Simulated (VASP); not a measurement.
# TiTe: band structure with PBE

TiTe:

```
CELL_PARAMETERS angstrom
0.00000 3.05007 3.05007
3.05007 0.00000 3.05007
3.05007 3.05007 0.00000
ATOMIC_POSITIONS crystal
Ti 0.50000 0.50000 0.50000
Te 0.00000 0.00000 0.00000
```

The cell comes from a database or a generator and needn't be the stable form of this composition.

```
Program                : VASP 6.6.1
Task                   : band structure
Functional             : PBE
Potentials or basis    : VASP PAW PBE potentials, release 64 (Ti_sv, Te)
Cutoff                 : 520 eV
k mesh                 : 6 × 6 × 6
Occupations            : fermi-dirac, width 0.05 eV
Spin                   : spin-orbit coupling, no magnetisation
Further INCAR settings : ALGO = Normal; EDIFF = 1e-07
```

```json
{"Pressure": "-10.6 GPa", "Valence electrons inside the program's atomic spheres": "Ti 10.03; Te 3.39"}
```

It took 95 s on 1 thread of Intel(R) Xeon(R) 6975P-C (Granite Rapids), on a shared host, peak memory 0.33 GiB.
